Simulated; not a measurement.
Level of theory: DFT PBE, scalar-relativistic, plane waves, PAW. All cells share a 420 eV cutoff and Γ-centred k meshes spaced about 0.3 Å⁻¹ or finer (0.25 for metals, 2π included). No spin polarisation.

Temperature and zero-point effects are left out.

Compare these two cells of Mg5Se2, each relaxed at this level.

A.

```
Mg Se
1.0
    -1.81264    1.81264   11.70731
     1.81264   -1.81264   11.70731
     1.81264    1.81264  -11.70731
Mg Se
5 2
Direct
  0.42591 0.42591 0.00000
  0.71054 0.71054 0.00000
  0.28946 0.28946 0.00000
  0.57409 0.57409 0.00000
  0.00000 0.00000 0.00000
  0.87736 0.87736 0.00000
  0.12264 0.12264 0.00000
```

B.

```
Mg Se
1.0
     3.72987    0.00000    0.00000
    -1.86493    3.23016    0.00000
     0.00000    0.00000   13.93049
Mg Se
5 2
Cartesian
  0.0000 0.0000 0.0000
  1.8649 1.0767 3.2860
  0.0000 2.1534 10.6445
  1.8649 1.0767 8.1928
  0.0000 2.1534 5.7377
  1.8649 1.0767 12.2899
  0.0000 2.1534 1.6406
```

Task: Which form is favoured at zero pressure, and by what margin per atom?

Result: B is lower, by 122 meV/atom. A has space group I4/mmm (No. 139), 22.0 Å³/atom and no gap on its mesh; B has space group P-3m1 (No. 164), 24.0 Å³/atom and no gap. Counting Mg atoms around Se (those within 1.25 times the shortest such distance or 1.15 times the sum of covalent radii; a plus sign parts nearer from farther groups), A has Se 5+4 and B has Se 6. The lower one is the more open, so pressure narrows the difference. In A, Mg on a site of symmetry 4mm has 4 Se at 2.80 Å, 5 Mg at 3.10–3.19 Å and 5 Mg at 3.47–3.63 Å; around Mg on a second site of symmetry 4mm lie 5 Mg at 3.16–3.19 Å, 4 Se at 3.29 Å, 4 Mg at 3.63 Å and 1 Se at 3.91 Å; around Se lie 5 Mg at 2.80–2.87 Å, 4 Mg at 3.29 Å, 4 Se at 3.63 Å and 1 Mg at 3.91 Å; 1 more site not described. In B, Mg on a site of symmetry -3m has 6 Se at 2.71 Å; Mg on a site of symmetry 3m is surrounded by 3 Se at 2.71 Å and 3 Mg at 3.26 Å; around Se lie 6 Mg at 2.71 Å, 9 Se at 3.73–3.92 Å and 1 Mg at 4.10 Å; 1 more site not described. Both come from trial cells of a structure search, whose lowest cell (R-3m, 24.0 Å³/atom) lies 19 meV/atom below the lower of the two.

With atoms moved at random, B came back. A had no clear such test and can be a saddle point. Some candidate types were left out of the draw beforehand, so a known form may be missing.

Run times: 3 of the runs behind this (PBE cell relaxation; inputs of 7 atoms) took 89 s to 4.2 min of wall time each, on one thread of Intel Xeon 6975P-C (Granite Rapids). Launch command: `dft run input.yaml --threads 1 --pin off --max-ram 2560MiB --backend cpu --events-out ev --progress --plain --runs-dir out`. The hosts were shared, so the times are rough. The program was a development build.
